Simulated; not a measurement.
All numbers below come from DFT PBE, scalar-relativistic, plane waves, PAW. All cells share a 420 eV cutoff and Γ-centred k meshes spaced at most about 0.3 Å⁻¹ (about 0.25 or finer for metals, 2π included). No spin polarisation.

All energies are static (0 K, no zero-point motion).

Compare these two cells of Si3Sn4, each relaxed at this level.

A. Space group P-3m1 (No. 164), trigonal, a = 3.981 Å, c = 12.408 Å. Around Si on a site of symmetry 3m lie 6 Sn at 2.77–2.91 Å; Si on a site of symmetry -3m is surrounded by 6 Sn at 2.84 Å; Sn on its first site is surrounded by 6 Si at 2.84–2.91 Å and 1 Sn at 3.33 Å; Sn on its second site has 3 Si at 2.77 Å and 4 Sn at 3.32–3.33 Å.

B. Space group P-43m (No. 215), cubic, a = 5.908 Å. Si has 4 Sn at 2.61 Å; Sn has 3 Si at 2.61 Å.

Question: Which is lower in energy, and by how much?

Answer: They are level within the accuracy (2 meV/atom apart, with A the lower in these runs). A has space group P-3m1 (No. 164), 24.3 Å³/atom and no gap on its mesh; B has space group P-43m (No. 215), 29.5 Å³/atom and no gap. Counting Si atoms around Sn (those within 1.25 times the shortest such distance or 1.15 times the sum of covalent radii; a slash parts the counts of unlike sites), A has Sn 3/6 and B has Sn 3. Even the lower one lies +0.33 eV/atom against the reference forms of the elements (uncorrected), so neither is stable at this level. Both come from invented guesses. The lowest form computed isn't among them: it has space group C2 (No. 5), 25.7 Å³/atom and lies 55 meV/atom below the best shown.

For metals, differences of a few meV/atom aren't resolved. Cells relaxed within their symmetry can be saddle points. Some structure types and database cells were kept out of the candidates from the start, so a known form may be missing.
